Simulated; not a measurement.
An input:

```yaml
crystal:
  lattice:
    - [-3.3610543424, 3.3606340859, 1.372060845]
    - [3.3606340859, -3.3610543424, 1.372060845]
    - [1.7148311346, 1.7148311346, -1.3728305456]
  atoms:
    - { symbol: Pd, position: [3.67366e-05, 0.9999632634, 0.0], spin: 0.385 }
    - { symbol: Pd, position: [0.7499632634, 0.2500367366, 0.5], spin: 0.385 }
hamiltonian:
  xc: r2scan
  pseudopotentials:
    kind: paw
    paw:
      Pd: "pseudopotentials/Pd.paw"
basis:
  ecutwfc: 500
  fft_grid_basis: typed
kpoints:
  mp_grid: { grid: [15, 15, 15], shift: [0, 0, 0] }
magnetization:
  spin_polarized: true
scf:
  occupations: { method: fermi_dirac, width: 0.05 }
  lower_state_search: "off"
output:
  stress: true
  write_density: true
  write_potential: true
  elf: true
  volumetric_format: npy
```

Terminal output

```
Engine: dft, x86_64-unknown-linux-gnu
Pseudopotentials: kind: paw
Pseudopotential: Pd, paw, valence charge 18, recommended cutoff 500 eV (meta_gga) 
Functional definition: r2SCAN
  parameter k0 = 0.174
  parameter k1 = 0.065
  parameter a1 = 4.9479
  exchange = r2scan_x(k0 = k0, k1 = k1, a1 = a1)
  correlation = r2scan_c
Crystal: 2 atoms, lattice volume = 31.626 Å³
Basis set: ecut = 500 eV, 781 PW (Γ), exchange–correlation on 160×160×96 points (64 copies of the dense FFT grid, shifted against one another)
Bands: 23, of which v1, the nominal top of the filled ones, is band 18 counted from 1 (17 counted from 0)
Symmetry: 4 space group operations
Space group: C2/c (ITA 15), of the structure as read, at distance tolerance 3.2e-5 Å
Magnetic group: BNS 15.85 (UNI 92), of the structure as read, at distance tolerance 3.2e-5 Å
k-points: 904 of 3375
Non-local potential: Pd, projectors of the file, l = 0: 2, l = 1: 2, l = 2: 2, l = 3: 1
PAW form: soft (Blöchl's): semilocal exchange-correlation on the pseudo side does not see the compensation charge
PAW frozen core: Pd, regenerated for the run's functional (the file was generated under x = pbe(κ = 0.804, μ = 0.2195149727645171), c = pbe(β = 0.06672455060314922))
PAW one-centre angular grid: Pd, 590 points (default); XC on 160 Gauss nodes
Initial density: superposition of atomic densities (chi_scale 0.1, normalization cell)
Starting moments: Σ|m| = 0.77 μB on 2 of 2 sites
Initial wavefunctions: pseudopotential atomic-orbital guess
Functional: x = r2scan, c = r2scan; τ floored in thin density (d = 2e-4 eV/Å³)
SCF iter   1: F=-13968.828776 eV  HF=-13972.556775 eV  |F-HF|=3.73e0  |Δ(HF+E_count)|=         —  Δρ=6.71e-2 (↑6.71e-2 ↓6.11e-2)  dr2=5.33e0  dr2_τ=2.75e-2  dr2_m=1.31e-2  M=0.604 μB ∫|m|=0.631 μB  β_m=0.30  ethr=3.10e-3  ⟨swp⟩=5.0  Hψ=171087  notcnv=0
spin=Collinear: Kerker preconditioning applied to the charge; magnetization (m = ρ↑ − ρ↓) channel mixes plain (no charge-response kernel on spin).
SCF iter   2: F=-13970.628952 eV  HF=-13971.591064 eV  |F-HF|=9.62e-1  |Δ(HF+E_count)|=   9.66e-1  Δρ=3.67e-2 (↑3.67e-2 ↓3.59e-2)  dr2=1.73e0  dr2_τ=1.96e-2  dr2_m=5.80e-3  M=0.625 μB ∫|m|=0.660 μB  β_m=0.30  ethr=3.10e-3  ⟨swp⟩=2.8  Hψ=92286  notcnv=0  defer=723  κ⁻¹=1.0e0(r=1)
SCF iter   3: F=-13971.326083 eV  HF=-13971.257991 eV  |F-HF|=6.81e-2  |Δ(HF+E_count)|=   3.33e-1  Δρ=1.38e-2 (↑1.02e-2 ↓1.38e-2)  dr2=8.75e-2  dr2_τ=9.03e-3  dr2_m=3.07e-3  M=0.649 μB ∫|m|=0.690 μB  β_m=0.30  ethr=3.10e-3  ⟨swp⟩=2.1  Hψ=74208  notcnv=0  defer=723  κ⁻¹=1.4e-3(r=2)
SCF iter   4: F=-13971.324113 eV  HF=-13971.334745 eV  |F-HF|=1.06e-2  |Δ(HF+E_count)|=   7.68e-2  Δρ=6.31e-3 (↑6.31e-3 ↓4.68e-3)  dr2=2.22e-2  dr2_τ=5.51e-4  dr2_m=2.10e-3  M=0.659 μB ∫|m|=0.705 μB  β_m=1.00  ethr=2.43e-4  ⟨swp⟩=3.0  Hψ=99554  notcnv=0  defer=818  κ⁻¹=1.2e-5(r=3)
SCF iter   5: F=-13971.329603 eV  HF=-13971.337203 eV  |F-HF|=7.60e-3  |Δ(HF+E_count)|=   2.46e-3  Δρ=4.63e-3 (↑2.39e-3 ↓4.63e-3)  dr2=1.29e-2  dr2_τ=3.83e-4  dr2_m=7.48e-4  M=0.687 μB ∫|m|=0.751 μB  β_m=1.00  ethr=6.15e-5  ⟨swp⟩=2.0  Hψ=84713  notcnv=0  defer=818  κ⁻¹=8.2e-6(r=4)
SCF iter   6: F=-13971.337112 eV  HF=-13971.335854 eV  |F-HF|=1.26e-3  |Δ(HF+E_count)|=   1.35e-3  Δρ=1.59e-3 (↑7.85e-4 ↓1.59e-3)  dr2=3.26e-4  dr2_τ=9.19e-5  dr2_m=3.63e-4  M=0.710 μB ∫|m|=0.782 μB  β_m=1.00  ethr=3.58e-5  ⟨swp⟩=2.2  Hψ=79184  notcnv=0  defer=818  κ⁻¹=2.8e-6(r=5)
SCF iter   7: F=-13971.336872 eV  HF=-13971.336599 eV  |F-HF|=2.73e-4  |Δ(HF+E_count)|=   7.45e-4  Δρ=1.67e-3 (↑6.14e-4 ↓1.67e-3)  dr2=1.21e-3  dr2_τ=2.31e-5  dr2_m=1.29e-4  M=0.725 μB ∫|m|=0.801 μB  β_m=1.00  ethr=9.07e-7  ⟨swp⟩=2.4  Hψ=76326  notcnv=0  defer=818  κ⁻¹=9.8e-7(r=6)
SCF iter   8: F=-13971.337512 eV  HF=-13971.336715 eV  |F-HF|=7.96e-4  |Δ(HF+E_count)|=   1.17e-4  Δρ=7.28e-4 (↑2.52e-4 ↓7.28e-4)  dr2=1.05e-4  dr2_τ=8.10e-6  dr2_m=5.65e-5  M=0.734 μB ∫|m|=0.814 μB  β_m=1.20  ethr=9.07e-7  ⟨swp⟩=2.0  Hψ=66576  notcnv=0  defer=818
Mixer restart at iter 8: flushing history
spin-set hold released at iteration 8 (site moments contracting): the magnetisation degrees of freedom join the quasi-Newton model from the next iteration; the mixer history was flushed
SCF iter   9: F=-13971.337616 eV  HF=-13971.336980 eV  |F-HF|=6.36e-4  |Δ(HF+E_count)|=   2.65e-4  Δρ=4.16e-4 (↑1.60e-4 ↓4.16e-4)  dr2=3.67e-5  dr2_τ=2.73e-6  dr2_m=1.83e-5  M=0.742 μB ∫|m|=0.823 μB  β_m=1.20  ethr=2.91e-7  ⟨swp⟩=1.6  Hψ=56102  notcnv=0  defer=818  κ⁻¹=1.0e0(r=1)
SCF iter  10: F=-13971.337705 eV  HF=-13971.337477 eV  |F-HF|=2.27e-4  |Δ(HF+E_count)|=   4.97e-4  Δρ=1.09e-4 (↑1.09e-4 ↓8.06e-5)  dr2=2.08e-6  dr2_τ=1.06e-7  dr2_m=1.26e-6  M=0.752 μB ∫|m|=0.837 μB  β_m=1.20  ethr=1.02e-7  ⟨swp⟩=2.0  Hψ=70743  notcnv=0  defer=818  κ⁻¹=1.7e-2(r=2)
SCF iter  11: F=-13971.337713 eV  HF=-13971.337575 eV  |F-HF|=1.38e-4  |Δ(HF+E_count)|=   9.82e-5  Δρ=1.01e-4 (↑1.01e-4 ↓7.63e-5)  dr2=1.50e-6  dr2_τ=1.14e-7  dr2_m=1.34e-6  M=0.754 μB ∫|m|=0.840 μB  β_m=1.20  ethr=5.77e-9  ⟨swp⟩=2.0  Hψ=73449  notcnv=0  defer=818  κ⁻¹=9.8e-4(r=3)
SCF iter  12: F=-13971.337729 eV  HF=-13971.337724 eV  |F-HF|=5.53e-6  |Δ(HF+E_count)|=   1.48e-4  Δρ=4.24e-5 (↑4.24e-5 ↓2.39e-5)  dr2=5.55e-7  dr2_τ=1.44e-8  dr2_m=6.43e-8  M=0.760 μB ∫|m|=0.848 μB  β_m=1.20  ethr=4.16e-9  ⟨swp⟩=2.2  Hψ=75033  notcnv=0  defer=818  κ⁻¹=6.2e-4(r=4)
SCF iter  13: F=-13971.337730 eV  HF=-13971.337729 eV  |F-HF|=1.18e-6  |Δ(HF+E_count)|=   5.39e-6  Δρ=1.50e-5 (↑1.50e-5 ↓1.09e-5)  dr2=7.38e-8  dr2_τ=1.90e-9  dr2_m=6.49e-9  M=0.762 μB ∫|m|=0.851 μB  β_m=1.20  ethr=2.78e-10  ⟨swp⟩=7.7  Hψ=258290  notcnv=0  κ⁻¹=3.1e-4(r=5)
SCF iter  14: F=-13971.337730 eV  HF=-13971.337729 eV  |F-HF|=1.35e-6  |Δ(HF+E_count)|=   2.22e-7  Δρ=1.02e-5 (↑1.02e-5 ↓9.71e-6)  dr2=1.95e-8  dr2_τ=1.78e-9  dr2_m=1.75e-8  M=0.762 μB ∫|m|=0.852 μB  β_m=1.20  ethr=2.05e-10  ⟨swp⟩=7.2  Hψ=219464  notcnv=0  κ⁻¹=7.1e-5(r=6)
Error: SIGTERM received: cancelled by the caller after 14 completed SCF iterations
```

The calculation hadn't finished when its time ran out.

Run time: the r2SCAN equation of state behind this (2 atoms in its input) was stopped at its time limit after 4.2 min of wall time on 2 threads of Intel Xeon Platinum 8259CL (Skylake/Cascade Lake). Command: `dft run input.yaml --threads 2 --pin off --max-ram 6144MiB --backend cpu --events-out ev --progress --plain --runs-dir out`. The host was shared with other jobs. The program was a development build.
